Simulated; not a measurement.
A simulated pattern of a form of Si₇Ge. Kinematic powder pattern with Cu Kα radiation (1.5418 Å), neutral-atom form factors and the Lorentz–polarisation factor, no thermal motion; peaks from 8° to 90° over 1 % of the strongest.

| 2θ (°) | d (Å) | I (%) |
| --- | --- | --- |
| 16.11 | 5.501 | 12 |
| 22.86 | 3.890 | 13 |
| 28.10 | 3.176 | 100 |
| 32.55 | 2.751 | 2.7 |
| 36.52 | 2.460 | 8.8 |
| 40.15 | 2.246 | 6.3 |
| 46.70 | 1.945 | 67 |
| 49.72 | 1.834 | 4.2 |
| 52.61 | 1.740 | 2.8 |
| 55.40 | 1.659 | 41 |
| 60.70 | 1.526 | 1.4 |
| 63.25 | 1.470 | 3.2 |
| 68.19 | 1.375 | 11 |
| 70.60 | 1.334 | 2.5 |
| 72.97 | 1.297 | 1.6 |
| 75.31 | 1.262 | 17 |
| 79.92 | 1.200 | 1.7 |
| 86.72 | 1.123 | 23 |

The cell is a computed one, relaxed with DFT PBE, scalar-relativistic, plane waves, PAW, from a structure search; it needn't be the ground state.

**Question.** Which cell and structure give it?

**Answer.** Space group P-43m (No. 215), cubic, a = 5.501 Å. Si on a site of symmetry -42m is surrounded by 4 Si at 2.37 Å; around Si on a site of symmetry 3m lie 3 Si at 2.37 Å and 1 Ge at 2.41 Å; around Ge lie 4 Si at 2.41 Å.

```cif
data_structure
_symmetry_space_group_name_H-M 'P-43m'
_symmetry_Int_Tables_number 215
_cell_length_a 5.5009
_cell_length_b 5.5009
_cell_length_c 5.5009
_cell_angle_alpha 90.000
_cell_angle_beta 90.000
_cell_angle_gamma 90.000
_cell_volume 166.46
loop_
_atom_site_label
_atom_site_type_symbol
_atom_site_symmetry_multiplicity
_atom_site_Wyckoff_symbol
_atom_site_fract_x
_atom_site_fract_y
_atom_site_fract_z
_atom_site_occupancy
Si1 Si 3 c 0.00000 0.50000 0.50000 1
Si2 Si 4 e 0.74706 0.74706 0.25294 1
Ge1 Ge 1 a 0.00000 0.00000 0.00000 1
```

This is the computed cell; others can give like lines.

One of the runs behind this, the PBE cell relaxation (8 atoms in its input), took 2.4 min on one thread of Intel Xeon at 2.5 GHz (Skylake/Cascade Lake), with a peak memory of 0.47 GiB. Launch command: `dft run input.yaml --threads 1 --pin off --max-ram 2560MiB --backend cpu --events-out ev --progress --plain --runs-dir out`. The host was shared, so the time is rough. The program was a development build.
